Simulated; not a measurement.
Computed with DFT PBE, scalar-relativistic, plane waves, PAW. Cutoff 420 eV, Γ-centred meshes of about 0.25 Å⁻¹ or finer for metals and 0.3 Å⁻¹ for insulators (2π included), Gaussian smearing. No spin polarisation.

A search over trial structures of Sb2Te4O gave this relaxed cell.

```yaml
crystal:
  lattice:
    - [4.55707, -2.03027, -0.35408]
    - [4.55707, 2.03027, -0.35408]
    - [-5.21394, 0.00000, 14.53318]
  atoms:
    - { symbol: Sb, position: [0.90480, 0.90480, 0.09438] }
    - { symbol: Sb, position: [0.09520, 0.09520, 0.90562] }
    - { symbol: Te, position: [0.59595, 0.59595, 0.21842] }
    - { symbol: Te, position: [0.40405, 0.40405, 0.78158] }
    - { symbol: Te, position: [0.66306, 0.66306, 0.53987] }
    - { symbol: Te, position: [0.33694, 0.33694, 0.46013] }
    - { symbol: O, position: [0.00000, 0.00000, 0.00000] }
```

Wave vectors count in units of this cell's reciprocal vectors.

Task: Is this structure dynamically stable?

Result: It is unstable on this q mesh. The phonons on a 2×2×1 q mesh of the computed 7-atom cell go imaginary, to 60i cm⁻¹ at q = (0.00, 0.00, 0.00). (Phonon run: 8×8×4 k mesh, Gaussian smearing of 0.10 eV.) A kick in a repeat of the cell lowered it by 5 meV/atom on a coarse mesh, into Cm, which no converged run confirmed. Sb has 1 O at 1.98 Å and 2 Te at 2.85 Å; Te on its first site has 2 Sb at 2.85 Å; around Te on its second site lie 1 Te at 2.72 Å and 2 Te at 3.13 Å; O has 2 Sb at 1.98 Å.

Weakly bound directions are ill-defined at this level, which has no dispersion term. Spin–orbit coupling, which can matter for Sb and Te, is left out. Phonons of metals hang on the k mesh and the smearing.

Wall times, where recorded: PBE cell relaxation (7 atoms), 72 s on one thread; PBE phonon run, 22 min on 3 threads. They ran on Intel Xeon 6975P-C (Granite Rapids). Launch command of the longer: `dft run input.yaml --threads 3 --pin off --max-ram 7680MiB --backend cpu --events-out ev --progress --plain --runs-dir out`. Each time covers all that its run computed. The hosts were shared, and the program was a development build.
